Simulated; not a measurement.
**Two states of CsMnF₃**

```
Mn F Cs
1.0
     4.26003    0.00000    0.00000
     0.00000    4.26003    0.00000
     0.00000    0.00000    8.52007
Mn F Cs
2 6 2
Cartesian
  0.0000 0.0000 0.0000
  0.0000 0.0000 4.2600
  2.1300 0.0000 0.0000
  2.1300 0.0000 4.2600
  0.0000 2.1300 0.0000
  0.0000 2.1300 4.2600
  0.0000 0.0000 2.1300
  0.0000 0.0000 6.3900
  2.1300 2.1300 2.1300
  2.1300 2.1300 6.3900
```

Method: r2SCAN; PAW, plane waves to 500 eV, 4×4×2 (shifted by 0.5, 0.5, 0 steps) mesh, fermi-dirac occupations (width 0.0526 eV), atoms fixed.

State A: Mn1 up, Mn2 down (collinear spin). State B: Mn1 down, Mn2 down (collinear spin).

Q: Compare the two self-consistent states.

A: State A is lower by 3.2 meV an atom at zero smearing.

```csv
state,free energy (meV/atom),largest moment in a small sphere (μB),net moment (μB/cell),gap on mesh (eV),pressure (GPa),largest force (eV/Å)
A,0.0,4.25,0.00,3.50,3.4,0.00
B,3.2,4.26,10.00,3.21,3.5,0.00
```

Origin: a known structure type with other elements, at an estimated volume, so it need not be a known compound. Caveats: the mesh misses a band edge that the path finds; an odd or shifted mesh can miss the band edges, so this level's true gap may be smaller.

Timing: of two timed runs behind this (inputs of 10 atoms), the shorter needed 50 s of wall time and the longer 64 s, on 2 threads (processor not recorded). The program was a development build.
